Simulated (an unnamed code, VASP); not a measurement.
**BaTe in VASP and in the unnamed code**

INCAR

```
PREC     = Accurate       # precision mode
ENCUT    = 600            # plane-wave cutoff, eV
EDIFF    = 1E-7           # SCF threshold, eV
ISMEAR   = 0              # smearing method
SIGMA    = 0.1            # smearing width, eV
LREAL    = False          # projectors in reciprocal space
LASPH    = True           # aspherical terms in the spheres
NELM     = 80             # most SCF steps
ALGO     = Normal         # electronic algorithm
ISIF     = 3              # what is computed and relaxed
LWAVE    = False          # write WAVECAR
LCHARG   = False          # write CHGCAR
GGA      = PE             # functional
IBRION   = 2              # ionic algorithm
NSW      = 90             # ionic steps
EDIFFG   = -0.04          # ionic threshold
```

Contents of KPOINTS:

```
regular mesh
0
Gamma
  6 6 4
```

POSCAR

```
BaTe
1.0
    4.2940800600      0.0000000000      0.0000000000
   -2.1470400300      3.7187824200      0.0000000000
    0.0000000000      0.0000000000      4.2545410000
Ba Te
1 1
Direct
    0.3333333300      0.6666666700      0.5000000000
    0.0000000000      0.0000000000      0.0000000000
```

Input for the unnamed code:

```yaml
crystal:
  lattice:
    - [4.29408006, 0.0, 0.0]
    - [-2.14704003, 3.71878242, 0.0]
    - [0.0, 0.0, 4.254541]
  atoms:
    - { symbol: Ba, position: [0.33333333, 0.66666667, 0.5] }
    - { symbol: Te, position: [0.0, 0.0, 0.0] }
basis:
  ecutwfc: 420
kpoints:
  mp_grid: { grid: [6, 6, 4] }
hamiltonian:
  xc: pbe
scf:
  occupations: { method: gaussian, width: 0.1 }
  lower_state_search: "off"
output:
  forces: true
  stress: true
  eigenvalues: true
relax:
  adjacent_minimum: "off"
  f_tol: 0.04
  max_steps: 70
  cell: { stress_tol: 0.4 }
```

Change from the starting cell: species swapped into the LuTe type (P-6m2, No. 187).

Alike in both runs: task relaxation of cell and atoms; functional PBE; k mesh 6 × 6 × 4; occupations gaussian, width 0.1 eV; no spin polarisation.

|  | VASP | unnamed code |
| --- | --- | --- |
| version | VASP 6.6.1 | unnamed code |
| potentials or method | VASP PAW PBE potentials, release 64 (Ba_sv, Te) | scalar-relativistic, plane waves, PAW |
| plane-wave cutoff (eV) | 600 | 420 |
| valence electrons in the cell | 16 | 26 |

```csv
,VASP,unnamed code,unnamed code less VASP
"gap on the k mesh at the Fermi level, each at its own relaxed structure (eV)",1.50,1.51,+0.016
relaxed volume (Å³/atom),44.71,43.72,-0.990
relaxed cell length with the largest relative difference (Å),4.824,4.786,-0.0380
energy change over the relaxation (meV/atom),-337,-304,+32.9
```

The two sets of potentials don't hold the same shells in valence.

Caveats: the volume moved by over 15 % (VASP); spin-orbit coupling is left out, which moves the levels of the heavy elements. A k mesh can miss the band edges.

Cost of the runs:

- unnamed code: 18 s of wall time on 1 thread of an Arm Neoverse V2, started by `dft run input.yaml --threads 1 --pin off --max-ram 2048MiB --backend cpu --events-out ev --progress --plain --runs-dir out`.

Each run was timed once on a host shared with other jobs, which can slow it. The unnamed code's time covers its whole relaxation, of 5 steps. The unnamed code was a development build. These times show the scale of the cost.
